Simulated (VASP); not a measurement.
Results of a VASP single-point calculation on AlAs (strained wurtzite)

POSCAR

```
Al As
 1.0000000000000000
     3.9669102191657655    0.0000000000000000    0.0000000000000000
    -1.9834551095828827    3.4354450243296477    0.0000000000000000
     0.0000000000000000    0.0000000000000000    6.6147823789000002
 Al  As
   2   2
Cartesian
 -0.0000000000000001  2.2902966828864315  0.0088455196957591
  1.9834551095828825  1.1451483414432158  3.3162367091457594
 -0.0000000000000001  2.2902966828864315  2.4716978723917409
  1.9834551095828825  1.1451483414432158  5.7790890618417405
```

```
gap between bands v and c : 1.63 eV
least direct gap          : 1.93 eV
largest force             : 0.01 eV/Å
```

Band v is the last that the valence electrons fill when counted band by band, and c is the next. Levels in eV from the top of v:

| point | v−1 | v | c | c+1 |
| --- | --- | --- | --- | --- |
| Γ | 0.00 | 0.00 | 1.93 | 2.04 |
| M | -2.16 | -0.95 | 1.77 | 3.00 |
| K | -2.72 | -2.58 | 2.07 | 5.76 |
| A | -0.52 | -0.52 | 2.67 | 2.67 |
| L | -1.71 | -1.71 | 1.88 | 1.88 |
| H | -1.43 | -1.43 | 2.61 | 2.61 |

Q: Which of these levels of theory gave these results?
A. PBE
B. PBEsol
C. PBE0
D. LDA
E. r²SCAN
F. PBE with spin–orbit coupling
G. HSE06

A: A.

The INCAR was:

```
LASPH = .TRUE.
EDIFF = 1E-7
IBRION = -1
GGA = PE
ENCUT = 520
NSW = 0
NBANDS = 16
LREAL = .FALSE.
SIGMA = 0.02
PREC = Accurate
LCHARG = .FALSE.
ISIF = 2
LWAVE = .FALSE.
ISMEAR = -1
NELM = 120
```

The PBE single point behind this (4 atoms in its input) took 98 s of wall time on one MPI rank of Intel Xeon Platinum 8488C. Command: `mpirun -np 1 vasp_std`. The host was shared, so the time is rough.
